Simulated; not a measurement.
# What DFT gives for Ca2NCl

```
N Cl Ca
1.0
     1.87707    3.25117    0.00000
    -1.87707    3.25117    0.00000
     0.00000   -2.16745    6.72503
N Cl Ca
1 1 2
Cartesian
  0.0000 2.1674 3.3625
  0.0000 0.0000 0.0000
  0.0000 0.0000 4.6564
  0.0000 4.3349 2.0686
```

Single point with r2SCAN, no spin polarisation. Cutoff 500 eV, PAW datasets, 8×8×8 Γ-centred k mesh, fermi-dirac filling (width 0.1357 eV).

**Question.** Is there a gap, and of what kind?

**Answer.** The gap is 2.47 eV, indirect (the least direct gap found is 2.52 eV).

**Question.** Describe some of the short contacts.

**Answer.** N–Ca at 2.52 Å: least valence density 0.23 e/Å³ and ELF 0.09 there, a closed-shell (ionic or weak) contact. Cl–Ca at 3.00 Å: least valence density 0.10 e/Å³ and ELF 0.04 there, a closed-shell (ionic or weak) contact. Both are smooth PAW fields, read partly inside the augmentation spheres.

**Question.** What does the stress say?

**Answer.** The pressure is -5.4 GPa (compression positive), so with the atoms held at these fractions the cell would first shrink; the forces are large, so a full relaxation may end otherwise.

**Question.** Which element gives electrons and which takes them?

**Answer.** Bader charges in e: Ca +1.47, N -2.06, Cl -0.88. In the mean Ca gives up most and N takes most.

**Question.** Where is the largest force?

**Answer.** The largest is on Ca3 (and as large on other atoms): 0.89 eV/Å, components (0.00, 0.00, -0.89). It makes 59° with the line to a nearest neighbour, N1 at 2.52 Å.

Origin: a known structure type with other elements, at an estimated volume, so it need not be a known compound.

Run time: the run behind this (4 atoms in its input) needed 35 s of wall time on one thread (processor not recorded). The program was a development build.
